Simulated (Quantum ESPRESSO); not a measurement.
# hBN, 2 layers, AA' stacking, stepped through the field along the normal, part 3 of 4

Aim: how the results for hBN, 2 layers, AA' stacking change with the field along the normal.

Quantum ESPRESSO 7.5; plane-wave DFT, PBE, GBRV ultrasoft pseudopotentials.

So far. Step 2 (Variable-cell relaxation of the reference):  The last row is no step: it is a fresh SCF in the final cell with a new plane-wave basis, +0 meV from the row before.

### 5. Bands along a path, 0 V/Å

Bands along a path place the edges.

Input file m0.bands.in:

```
&control
  prefix = 'm0.bands'
  outdir = './out'
  pseudo_dir = './pseudo'
  calculation = 'bands'
  tefield = .true.
  dipfield = .true.
/
&system
  ibrav = 0
  nat = 4
  ntyp = 2
  ecutwfc = 40
  ecutrho = 200
  occupations = 'smearing'
  smearing = 'fd'
  degauss = 0.002
  edir = 3
  emaxpos = 0.97
  eopreg = 0.04
  eamp = 0.0
  nbnd = 14
/
&electrons
  conv_thr = 1e-07
  mixing_beta = 0.4
  electron_maxstep = 120
  mixing_mode = 'local-TF'
/
ATOMIC_SPECIES
  N   14.0070  n_pbe_v1.2.uspp.F.UPF
  B   10.8100  b_pbe_v1.4.uspp.F.UPF
CELL_PARAMETERS angstrom
  2.50673188100000 0.00000000000000 0.00000000000000
  -1.25336594100000 2.17089349000000 0.00000000000000
  0.00000000000000 0.00000000000000 20.20000000000000
ATOMIC_POSITIONS crystal
  N   0.666666666700 0.333333333300 0.416553745500
  B   0.333333333300 0.666666666700 0.416629914100
  N   0.333333333300 0.666666666700 0.583446254500
  B   0.666666666700 0.333333333300 0.583370085900
K_POINTS crystal_b
4
  0.0000000000 0.0000000000 0.0000000000 10
  0.5000000000 0.0000000000 0.0000000000 10
  0.3333333333 0.3333333333 0.0000000000 10
  0.0000000000 0.0000000000 0.0000000000 1
```

Run with:

```sh
cp -r out/m0.scf.save out/m0.bands.save
cp out/m0.scf.xml out/m0.bands.xml
OMP_NUM_THREADS=1 mpirun -n 2 pw.x -nk 2 -in m0.bands.in > m0.bands.out
```

What it wrote:

```text
[banner, memory and clock lines left out]
Program PWSCF v.7.5 starts

          URL

     Presently no symmetry can be used with electric field

     Atomic positions and unit cell read from directory:
     ./out/m0.bands.save/

     G-vector sticks info

     bravais-lattice index     =            0
     lattice parameter (alat)  =       4.7370  a.u.
     unit-cell volume          =     741.8129 (a.u.)^3
     number of atoms/cell      =            4
     number of atomic types    =            2
     number of electrons       =        16.00
     number of Kohn-Sham states=           14
     kinetic-energy cutoff     =      40.0000  Ry
     charge density cutoff     =     200.0000  Ry
     Exchange-correlation=  SLA  PW   PBX  PBC
                           (   1   4   3   4   0   0   0)

     celldm(1)=   4.737037  celldm(2)=   0.000000  celldm(3)=   0.000000
     celldm(4)=   0.000000  celldm(5)=   0.000000  celldm(6)=   0.000000

     crystal axes: (cart. coord. in units of alat)
               a(1) = (   1.000000   0.000000   0.000000 )
               a(2) = (  -0.500000   0.866025   0.000000 )
               a(3) = (   0.000000   0.000000   8.058301 )

     reciprocal axes: (cart. coord. in units 2 pi/alat)
               b(1) = (  1.000000  0.577350 -0.000000 )
               b(2) = (  0.000000  1.154701  0.000000 )
               b(3) = (  0.000000 -0.000000  0.124096 )

     PseudoPot. # 1 for N  read from file:
     ./pseudo/n_pbe_v1.2.uspp.F.UPF
     Pseudo is Ultrasoft + core correction, Zval =  5.0
     Generated by new atomic code, or converted to UPF format
     Using radial grid of  729 points,  4 beta functions with:
                l(1) =   0
                l(2) =   0
                l(3) =   1
                l(4) =   1
     Q(r) pseudized with  8 coefficients,  rinner =    0.900   0.900   0.900

     PseudoPot. # 2 for B  read from file:
     ./pseudo/b_pbe_v1.4.uspp.F.UPF
     Pseudo is Ultrasoft + core correction, Zval =  3.0
     Generated by new atomic code, or converted to UPF format
     Using radial grid of  781 points,  4 beta functions with:
                l(1) =   0
                l(2) =   0
                l(3) =   1
                l(4) =   1
     Q(r) pseudized with  8 coefficients,  rinner =    1.100   1.100   1.100

     atomic species   valence    mass     pseudopotential
     N                 5.00    14.00700     N ( 1.00)
     B                 3.00    10.81000     B ( 1.00)

     No symmetry found

   Cartesian axes

     site n.     atom                  positions (alat units)
         1        N      tau(   1) = (   0.5000000   0.2886751   3.3567155  )
         2        B      tau(   2) = (  -0.0000000   0.5773503   3.3573292  )
         3        N      tau(   3) = (  -0.0000000   0.5773503   4.7015855  )
         4        B      tau(   4) = (   0.5000000   0.2886751   4.7009717  )

     number of k points=    31  Fermi-Dirac smearing, width (Ry)=  0.0020
                       cart. coord. in units 2pi/alat
        k(    1) = (   0.0000000   0.0000000   0.0000000), wk =   0.0645161
        k(    2) = (   0.0500000   0.0288675   0.0000000), wk =   0.0645161
        k(    3) = (   0.1000000   0.0577350   0.0000000), wk =   0.0645161
        k(    4) = (   0.1500000   0.0866025   0.0000000), wk =   0.0645161
        k(    5) = (   0.2000000   0.1154701   0.0000000), wk =   0.0645161
        k(    6) = (   0.2500000   0.1443376   0.0000000), wk =   0.0645161
        k(    7) = (   0.3000000   0.1732051   0.0000000), wk =   0.0645161
        k(    8) = (   0.3500000   0.2020726   0.0000000), wk =   0.0645161
        k(    9) = (   0.4000000   0.2309401   0.0000000), wk =   0.0645161
        k(   10) = (   0.4500000   0.2598076   0.0000000), wk =   0.0645161
        k(   11) = (   0.5000000   0.2886751   0.0000000), wk =   0.0645161
        k(   12) = (   0.4833333   0.3175426   0.0000000), wk =   0.0645161
        k(   13) = (   0.4666667   0.3464102   0.0000000), wk =   0.0645161
        k(   14) = (   0.4500000   0.3752777   0.0000000), wk =   0.0645161
        k(   15) = (   0.4333333   0.4041452   0.0000000), wk =   0.0645161
        k(   16) = (   0.4166667   0.4330127   0.0000000), wk =   0.0645161
        k(   17) = (   0.4000000   0.4618802   0.0000000), wk =   0.0645161
        k(   18) = (   0.3833333   0.4907477   0.0000000), wk =   0.0645161
        k(   19) = (   0.3666667   0.5196152   0.0000000), wk =   0.0645161
        k(   20) = (   0.3500000   0.5484828   0.0000000), wk =   0.0645161
        k(   21) = (   0.3333333   0.5773503   0.0000000), wk =   0.0645161
        k(   22) = (   0.3000000   0.5196152   0.0000000), wk =   0.0645161
        k(   23) = (   0.2666667   0.4618802   0.0000000), wk =   0.0645161
        k(   24) = (   0.2333333   0.4041452   0.0000000), wk =   0.0645161
        k(   25) = (   0.2000000   0.3464102   0.0000000), wk =   0.0645161
        k(   26) = (   0.1666667   0.2886751   0.0000000), wk =   0.0645161
        k(   27) = (   0.1333333   0.2309401   0.0000000), wk =   0.0645161
        k(   28) = (   0.1000000   0.1732051   0.0000000), wk =   0.0645161
        k(   29) = (   0.0666667   0.1154701   0.0000000), wk =   0.0645161
        k(   30) = (   0.0333333   0.0577350   0.0000000), wk =   0.0645161
        k(   31) = (   0.0000000   0.0000000   0.0000000), wk =   0.0645161

     Dense  grid:    35583 G-vectors     FFT dimensions: (  24,  24, 180)

     Smooth grid:    25509 G-vectors     FFT dimensions: (  20,  20, 160)

     The potential is recalculated from file :
     ./out/m0.bands.save/charge-density

     negative rho (up, down):  2.661E-04 0.000E+00

     Adding external electric field

     Computed dipole along edir(3) :
        Dipole                0.0000 Ry au,          0.0000 Debye
        Dipole field          0.0000 Ry au,

        Potential amp.       -0.0000 Ry
        Total length         36.6456 bohr

     Starting wfcs are   16 randomized atomic wfcs

     Band Structure Calculation
     Davidson diagonalization with overlap

     ethr =  6.25E-10,  avg # of iterations = 43.5

     End of band structure calculation

          k = 0.0000 0.0000 0.0000 (  3173 PWs)   bands (ev):

   -20.0659 -19.9339  -8.0743  -7.0951  -3.7199  -3.7199  -3.7038  -3.7038
     2.3982   2.8713   3.3305   4.5113   4.7982   6.5162

          k = 0.0500 0.0289 0.0000 (  3183 PWs)   bands (ev):

   -20.0175 -19.8862  -8.0084  -7.0324  -3.9261  -3.9115  -3.8165  -3.7997
     2.4823   2.9493   3.4115   4.5894   4.8759   6.5710

          k = 0.1000 0.0577 0.0000 (  3183 PWs)   bands (ev):

   -19.8730 -19.7440  -7.8118  -6.8455  -4.5034  -4.4905  -4.0835  -4.0650
     2.7283   3.1810   3.6528   4.8212   5.0997   6.7216

          k = 0.1500 0.0866 0.0000 (  3158 PWs)   bands (ev):

   -19.6353 -19.5101  -7.4877  -6.5391  -5.3535  -5.3401  -4.4659  -4.4452
     3.1250   3.5605   4.0502   5.1989   5.4415   6.9183

          k = 0.2000 0.1155 0.0000 (  3164 PWs)   bands (ev):

   -19.3100 -19.1903  -7.0455  -6.3958  -6.3503  -6.0920  -4.9014  -4.8786
     3.6636   4.0763   4.5997   5.7037   5.8270   7.0582

          k = 0.2500 0.1443 0.0000 (  3130 PWs)   bands (ev):

   -18.9065 -18.7942  -7.4729  -7.4491  -6.4722  -5.5831  -5.3372  -5.3125
     4.3355   4.6849   5.2919   5.9508   6.2289   7.1617

          k = 0.3000 0.1732 0.0000 (  3154 PWs)   bands (ev):

   -18.4412 -18.3387  -8.5608  -8.5292  -5.8198  -5.7340  -5.7079  -4.9771
     5.0132   5.1237   5.3931   6.1649   6.2484   7.3829

          k = 0.3500 0.2021 0.0000 (  3172 PWs)   bands (ev):

   -17.9429 -17.8535  -9.5753  -9.5390  -6.0648  -6.0377  -5.0999  -4.3254
     4.2061   4.6139   5.9849   6.7931   7.1256   7.7865

          k = 0.4000 0.2309 0.0000 (  3186 PWs)   bands (ev):

   -17.4630 -17.3916 -10.4352 -10.3981  -6.3119  -6.2841  -4.3758  -3.6986
     3.2049   3.7410   6.7521   7.4108   8.1224   8.2413

          k = 0.4500 0.2598 0.0000 (  3174 PWs)   bands (ev):

   -17.0891 -17.0411 -11.0347 -11.0018  -6.4642  -6.4359  -3.7729  -3.2212
     2.4328   3.0495   7.1801   7.5165   9.1425   9.3358

          k = 0.5000 0.2887 0.0000 (  3188 PWs)   bands (ev):

   -16.9403 -16.9087 -11.2541 -11.2252  -6.5156  -6.4872  -3.5173  -3.0427
     2.1343   2.7773   7.2910   7.5227  10.1671  10.5101

          k = 0.4833 0.3175 0.0000 (  3194 PWs)   bands (ev):

   -16.9295 -16.8980 -11.2414 -11.2122  -6.5812  -6.5524  -3.5002  -3.0284
     2.1420   2.7772   7.3798   7.6180  10.1872  10.5290

          k = 0.4667 0.3464 0.0000 (  3182 PWs)   bands (ev):

   -16.8977 -16.8666 -11.2032 -11.1734  -6.7709  -6.7411  -3.4495  -2.9863
     2.1639   2.7759   7.6366   7.8952  10.2470  10.5784

          k = 0.4500 0.3753 0.0000 (  3190 PWs)   bands (ev):

   -16.8462 -16.8159 -11.1398 -11.1089  -7.0654  -7.0343  -3.3666  -2.9182
     2.1969   2.7702   8.0344   8.3302  10.3438  10.6440

          k = 0.4333 0.4041 0.0000 (  3176 PWs)   bands (ev):

   -16.7775 -16.7484 -11.0518 -11.0192  -7.4383  -7.4058  -3.2541  -2.8280
     2.2358   2.7552   8.5317   8.8860  10.4670  10.7149

          k = 0.4167 0.4330 0.0000 (  3172 PWs)   bands (ev):

   -16.6953 -16.6681 -10.9403 -10.9053  -7.8602  -7.8269  -3.1161  -2.7214
     2.2738   2.7252   9.0761   9.5128  10.4300  10.7039

          k = 0.4000 0.4619 0.0000 (  3152 PWs)   bands (ev):

   -16.6052 -16.5805 -10.8070 -10.7687  -8.3016  -8.2686  -2.9588  -2.6068
     2.3034   2.6751   9.6108  10.0359  10.1619  10.8275

          k = 0.3833 0.4907 0.0000 (  3167 PWs)   bands (ev):

   -16.5144 -16.4933 -10.6561 -10.6130  -8.7324  -8.7019  -2.7914  -2.4968
     2.3195   2.6029   9.6635  10.0890  10.6600  10.8526

          k = 0.3667 0.5196 0.0000 (  3169 PWs)   bands (ev):

   -16.4324 -16.4165 -10.4976 -10.4468  -9.1183  -9.0942  -2.6270  -2.4085
     2.3229   2.5131   9.3525  10.4852  10.8645  10.9558

          k = 0.3500 0.5485 0.0000 (  3159 PWs)   bands (ev):

   -16.3713 -16.3623 -10.3585 -10.2958  -9.4088  -9.3972  -2.4843  -2.3639
     2.3255   2.4206   9.1576  10.7821  10.8886  11.0813

          k = 0.3333 0.5774 0.0000 (  3165 PWs)   bands (ev):

   -16.3445 -16.3445 -10.2999 -10.2282  -9.5211  -9.5211  -2.3874  -2.3874
     2.3511   2.3511   9.0929  10.8696  11.0286  11.0287

          k = 0.3000 0.5196 0.0000 (  3169 PWs)   bands (ev):

   -16.4670 -16.4431 -10.3682 -10.3195  -9.1976  -9.1858  -2.7077  -2.4317
     2.4139   2.5819   9.3153  10.1763  10.5152  11.3315

          k = 0.2667 0.4619 0.0000 (  3173 PWs)   bands (ev):

   -16.8255 -16.7748 -10.1907 -10.1656  -8.5944  -8.5737  -3.3735  -2.8585
     2.8814   3.1346   8.7862   9.3526   9.7175  10.1194

          k = 0.2333 0.4041 0.0000 (  3165 PWs)   bands (ev):

   -17.3572 -17.2832  -9.6599  -9.6508  -7.8822  -7.8579  -4.2310  -3.5532
     3.7030   3.9452   7.3849   8.0016   8.4721   9.5931

          k = 0.2000 0.3464 0.0000 (  3165 PWs)   bands (ev):

   -17.9580 -17.8661  -8.8580  -8.8580  -7.1053  -7.0800  -5.1278  -4.3434
     4.6812   4.8704   6.1142   6.8141   7.1268   8.3409

          k = 0.1667 0.2887 0.0000 (  3175 PWs)   bands (ev):

   -18.5453 -18.4399  -7.8809  -7.8770  -6.3026  -6.2761  -5.9652  -5.1115
     4.9978   5.1160   5.6998   6.0024   6.3240   7.3889

          k = 0.1333 0.2309 0.0000 (  3159 PWs)   bands (ev):

   -19.0675 -18.9520  -6.8327  -6.8046  -6.6629  -5.7926  -5.5106  -5.4869
     4.0868   4.4595   5.0240   6.0284   6.0651   7.1462

          k = 0.1000 0.1732 0.0000 (  3155 PWs)   bands (ev):

   -19.4946 -19.3717  -7.2956  -6.3602  -5.6970  -5.6947  -4.7977  -4.7782
     3.3638   3.7863   4.2893   5.4234   5.6380   7.0029

          k = 0.0667 0.1155 0.0000 (  3189 PWs)   bands (ev):

   -19.8092 -19.6812  -7.7249  -6.7630  -4.7124  -4.7036  -4.2236  -4.2062
     2.8363   3.2832   3.7597   4.9234   5.1966   6.7819

          k = 0.0333 0.0577 0.0000 (  3185 PWs)   bands (ev):

   -20.0013 -19.8703  -7.9865  -7.0115  -3.9906  -3.9772  -3.8497  -3.8334
     2.5101   2.9752   3.4385   4.6154   4.9015   6.5888

          k = 0.0000 0.0000 0.0000 (  3173 PWs)   bands (ev):

   -20.0659 -19.9339  -8.0743  -7.0951  -3.7199  -3.7199  -3.7038  -3.7038
     2.3982   2.8713   3.3305   4.5113   4.7982   6.5162

     XML data file, pseudopotentials, collected wavefunctions

                                        0.00s GPU  (     780 calls)
```

Wall time 11 s (2 MPI ranks of Arm Neoverse N1, shared host); peak memory 0.13 GiB.

This step gave:

| Item | Value |
| --- | --- |
| valence top, on the run's zero | -2.364 eV |
| conduction bottom, on the run's zero | 2.134 eV |
| gap by band count | 4.498 eV |

Band numbers count within the set of bands kept for display. The electronic bands at the labelled points (eV, zero at the highest filled level of the SCF mesh; v1 is the highest filled band, c1 the lowest empty one):

```
  point     v4     v3     v2     v1    c1    c2     c3     c4
      Γ  -1.33  -1.33  -1.32  -1.32  4.79  5.26   5.72   6.90
halfway  -4.09  -3.20  -2.95  -2.93  6.72  7.07   7.68   8.34
      M  -4.13  -4.10  -1.13  -0.66  4.52  5.16   9.68   9.91
halfway  -5.47  -5.44  -0.73  -0.33  4.66  5.11  11.46  11.90
      K  -7.13  -7.13   0.00   0.00  4.74  4.74  11.48  13.26
halfway  -3.92  -3.89  -3.58  -2.72  7.38  7.50   8.09   8.39
      Γ  -1.33  -1.33  -1.32  -1.32  4.79  5.26   5.72   6.90
```

The electronic bands as a text plot (rows in eV, shown from -8.0 to 6.9 only):

```
    6.6 |+    ++++++  ++                       +++    +++++     +
    6.0 |+++++++++      ++                     +++       ++++++++
    5.3 |+++++++        +++++++++++++        ++            ++++++
    4.7 |+++              +++++++++++++++++++                ++++
    4.1 |
    3.5 |
    2.9 |
    2.2 |
    1.6 |
    1.0 |
    0.4 |
   -0.2 |                       ***************
   -0.8 |                 ***********        **
   -1.5 |*****          ****                   ***           ****
   -2.1 |   ****      ****                     *****     ****
   -2.7 |     **********                          ****   **
   -3.3 |         ****                              *******
   -3.9 |     ******  *********                     **   **
   -4.6 |*****  **             ***                **  ***  ******
   -5.2 |   ****  **              **           ***  **   ****
   -5.8 |***                        *                        ****
   -6.4 |           **               ***     **   **
   -7.0 |             **                *****  ***
   -7.7 |                               *******
         Γ                   M           K                      Γ
```

Along this path the valence top lies near K and the conduction bottom at M.

### 6. Self-consistent run, 0.05 V/Å

Input file m1.scf.in:

```
&control
  prefix = 'm1.scf'
  outdir = './out'
  pseudo_dir = './pseudo'
  calculation = 'scf'
  tprnfor = .true.
  tefield = .true.
  dipfield = .true.
/
&system
  ibrav = 0
  nat = 4
  ntyp = 2
  ecutwfc = 40
  ecutrho = 200
  occupations = 'smearing'
  smearing = 'fd'
  degauss = 0.002
  edir = 3
  emaxpos = 0.97
  eopreg = 0.04
  eamp = 0.00097235
  nbnd = 14
/
&electrons
  conv_thr = 1e-09
  mixing_beta = 0.4
  electron_maxstep = 120
  mixing_mode = 'plain'
  startingpot = 'file'
/
ATOMIC_SPECIES
  N   14.0070  n_pbe_v1.2.uspp.F.UPF
  B   10.8100  b_pbe_v1.4.uspp.F.UPF
CELL_PARAMETERS angstrom
  2.50673188100000 0.00000000000000 0.00000000000000
  -1.25336594100000 2.17089349000000 0.00000000000000
  0.00000000000000 0.00000000000000 20.20000000000000
ATOMIC_POSITIONS crystal
  N   0.666666666700 0.333333333300 0.416553745500
  B   0.333333333300 0.666666666700 0.416629914100
  N   0.333333333300 0.666666666700 0.583446254500
  B   0.666666666700 0.333333333300 0.583370085900
K_POINTS automatic
  12 12 1 0 0 0
```

Run with:

```sh
cp -r out/m0.scf.save out/m1.scf.save
OMP_NUM_THREADS=1 mpirun -n 2 pw.x -nk 2 -in m1.scf.in > m1.scf.out
```

What it wrote:

```text
[banner, memory and clock lines left out]
Program PWSCF v.7.5 starts
[...]
number of electrons       =        16.00
     number of Kohn-Sham states=           14
     kinetic-energy cutoff     =      40.0000  Ry
     charge density cutoff     =     200.0000  Ry
[...]
number of k points=    74  Fermi-Dirac smearing, width (Ry)=  0.0020
[...]
Dense  grid:    35583 G-vectors     FFT dimensions: (  24,  24, 180)
[...]
The initial density is read from file :
[...]
negative rho (up, down):  2.661E-04 0.000E+00
[...]
Starting wfcs are   16 randomized atomic wfcs
[...]
negative rho (up, down):  2.661E-04 0.000E+00
[...]
estimated scf accuracy    <       0.00007703 Ry
[...]
negative rho (up, down):  2.661E-04 0.000E+00
[...]
estimated scf accuracy    <       0.00000546 Ry
[...]
negative rho (up, down):  2.661E-04 0.000E+00
[...]
estimated scf accuracy    <       0.00000007 Ry
[...]
negative rho (up, down):  2.661E-04 0.000E+00
[...]
estimated scf accuracy    <          9.9E-09 Ry
[...]
negative rho (up, down):  2.661E-04 0.000E+00
[...]
Computed dipole along edir(3) :
        Dipole                0.0118 Ry au,          0.0301 Debye
        Dipole field          0.0002 Ry au,
        E field amplitude [Ha a.u.]:  9.7235E-04
        Potential amp.        0.0566 Ry
        Total length         36.6456 bohr
[...]
the Fermi energy is    -0.4828 ev
!    total energy              =     -53.44253064 Ry
     estimated scf accuracy    <          4.3E-10 Ry
     smearing contrib. (-TS)   =       0.00000000 Ry
     internal energy E=F+TS    =     -53.44253064 Ry
[...]
one-electron contribution =    -535.27311608 Ry
     hartree contribution      =     271.79527448 Ry
     xc contribution           =     -16.95035248 Ry
     ewald contribution        =     226.98568408 Ry
     electric field correction =      -0.00002064 Ry
     convergence has been achieved in   5 iterations
     negative rho (up, down):  2.661E-04 0.000E+00
[...]
Total force =     0.003503     Total SCF correction =     0.000041
[...]
```

It took 29 s on 2 MPI ranks; peak memory 0.19 GiB; 57 s of CPU time.

Read from the output:

```
free energy                          : -727.1227 eV
Fermi energy                         : -0.4828 eV
dipole along the normal              : 0.006267 e·Å
valence top, on the run's zero       : -2.347 eV
conduction bottom, on the run's zero : 2.141 eV
gap by band count                    : 4.488 eV
```

(Part 3 of 4 ends here.)

[Logs are printed without paths, hosts, clocks, repeated set-up lines and the standing remarks that a program may print on its own settings, such as how far it seeks lower states.]

[Hosts, paths, dates, database ids (printed as entryN), source tags and the programs' standing remarks are cut or masked in the printed files.]

[Maps of the electrostatic potential energy from the unnamed code leave out the sawtooth potential of an applied field or a dipole correction, so their vacuum need not be flat; planar profiles and work functions include it.]
